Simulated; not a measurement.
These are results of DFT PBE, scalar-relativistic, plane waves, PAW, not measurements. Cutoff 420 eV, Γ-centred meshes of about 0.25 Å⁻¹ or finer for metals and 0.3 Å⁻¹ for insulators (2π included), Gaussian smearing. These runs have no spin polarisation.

This relaxed TiMoSe3 cell comes from a structure search over trial cells.

```yaml
crystal:
  lattice:
    - [3.15127, 1.81939, 5.85683]
    - [-3.15127, 1.81939, 5.85683]
    - [0.00000, -3.63878, 5.85683]
  atoms:
    - { symbol: Ti, position: [0.67172, 0.67172, 0.67172] }
    - { symbol: Ti, position: [0.32828, 0.32828, 0.32828] }
    - { symbol: Mo, position: [0.17014, 0.17014, 0.17014] }
    - { symbol: Mo, position: [0.82986, 0.82986, 0.82986] }
    - { symbol: Se, position: [0.74544, 0.40889, 0.09741] }
    - { symbol: Se, position: [0.40889, 0.09741, 0.74544] }
    - { symbol: Se, position: [0.09741, 0.74544, 0.40889] }
    - { symbol: Se, position: [0.25456, 0.59111, 0.90259] }
    - { symbol: Se, position: [0.59111, 0.90259, 0.25456] }
    - { symbol: Se, position: [0.90259, 0.25456, 0.59111] }
```

Wave vectors count in units of this cell's reciprocal vectors.

Question: Does it survive phonon and random-displacement tests?

Answer: No. The phonons at Γ go imaginary, to 74i cm⁻¹ at q = (0.00, 0.00, 0.00). (Phonon run: 6×6×6 k mesh, Gaussian smearing of 0.10 eV.) With atoms moved at random and symmetry off, it falls by 23 meV/atom into P-1 (No. 2). Conventional cell: a = 6.234 Å, b = 6.318 Å, c = 6.750 Å, α = 62.4°, β = 64.5°, γ = 64.4°. Ti has 6 Se at 2.53–2.68 Å and 1 Mo at 2.77 Å; Mo is surrounded by 6 Se at 2.49–2.75 Å, 1 Ti at 2.77 Å and 1 Mo at 2.85 Å; Se on its first site has 2 Ti at 2.58–2.62 Å and 2 Mo at 2.62–2.67 Å; Se on its second site has 2 Ti at 2.56 Å, 1 Mo at 2.58 Å and 1 Mo at 2.75 Å; 1 more site not described.

```
Ti Mo Se
1.0
     6.23409    0.00000    0.00000
     2.72739    5.69930    0.00000
     2.90085    2.07677    5.73066
Ti Mo Se
2 2 6
Direct
  0.69946 0.65010 0.98528
  0.30054 0.34990 0.01472
  0.13504 0.13693 0.49509
  0.86496 0.86307 0.50491
  0.43174 0.75750 0.72912
  0.08351 0.41697 0.73412
  0.72506 0.09451 0.78081
  0.56826 0.24249 0.27088
  0.91649 0.58303 0.26588
  0.27494 0.90549 0.21919
```

Phonons of metals hang on the k mesh and the smearing.

Wall-clock times, where recorded: PBE cell relaxation (2 runs, 10 atoms), 2.3 to 6.1 min each on 1 to 4 threads; PBE phonon run, 16 min on 3 threads. They ran on Intel Xeon at 2.7 GHz. Launch command of the longest: `dft run input.yaml --threads 3 --pin off --max-ram 7680MiB --backend cpu --events-out ev --progress --plain --runs-dir out`. This isn't a like-for-like benchmark. The hosts were shared, and the program was a development build.
